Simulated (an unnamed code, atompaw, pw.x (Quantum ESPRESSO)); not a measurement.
## Equation-of-state test of one PAW (atompaw) potential (H (Z = 1))

```json
{"Element": "hydrogen", "Generator": "atompaw 4.2.0.5", "Type": "PAW", "Functional": "PBE", "Relativity": "scalar-relativistic", "Frozen core": "none", "Valence charge": "1", "Reference configuration": "1s1", "Partial waves": "1s (bound): rc 1.44 bohr; 1s channel at -0.15 Ry: rc 1.50 bohr; 2p channel at -0.15 Ry: rc 1.50 bohr", "Local potential": "bessel scheme, radius 1.25 bohr", "Core correction": "none", "Augmentation charge": "sinc compensation charge, radius 1.10 bohr; PAW radius 1.50 bohr; waves and projectors: custom polynom2 7 10 vanderbiltortho"}
```

Crystal test: diamond H in pw.x 7.5, no spin, 15³ k-points, Fermi–Dirac smearing 0.01 Ry, cutoffs 40/400 Ry. The reference is all-electron LAPW (unnamed code) with the same functional, mesh and smearing; V0 and B0 come from Birch–Murnaghan fits to the pressures at five volumes. Errors are pseudo minus all-electron; Δ is the rms difference of the E(V) curves that follow from these fits, minima aligned, over ±6 % about the mean V0. Mesh and smearing are coarse, so the numbers serve the comparison and aren't converged zero-temperature values; the lattice is a test structure that the element need not adopt.

```csv
V (Å³/atom),P all-electron (GPa),P pseudo (GPa)
3.256,4.83,5.63
3.341,2.18,2.92
3.427,-0.21,0.47
3.513,-2.36,-1.74
3.598,-4.29,-3.72
```

All-electron: a0 = 3.013 Å (V0 = 3.42 Å³/atom), B0 = 91.2 GPa.

Pseudopotential: mean pressure error (GPa): +0.68; a0 (Å): 3.020; a0 error (%): +0.24; B0 error (%): +0.2; Δ (meV/atom): 0.5. The largest radius (1.50 bohr) exceeds half the bond length (1.23 bohr), so the spheres overlap, which is one possible source of error among others.

Q: At the middle volume, how do free energy and pressure move when the wave cutoff is lowered (ecutrho held at 400 Ry)?

A:

| cutoff (Ry) | shift of F (meV/atom) | shift of P (GPa) |
| --- | --- | --- |
| 18 | +2.4 | -0.68 |
| 24 | +0.1 | -0.02 |
| 32 | +0.0 | -0.00 |

The run at the middle volume (120 k-points, 5 iterations) took about 2.9 s on one core of a shared host (Intel(R) Xeon(R) CPU @ 2.60GHz, 96 threads, 756 GiB, load 13).
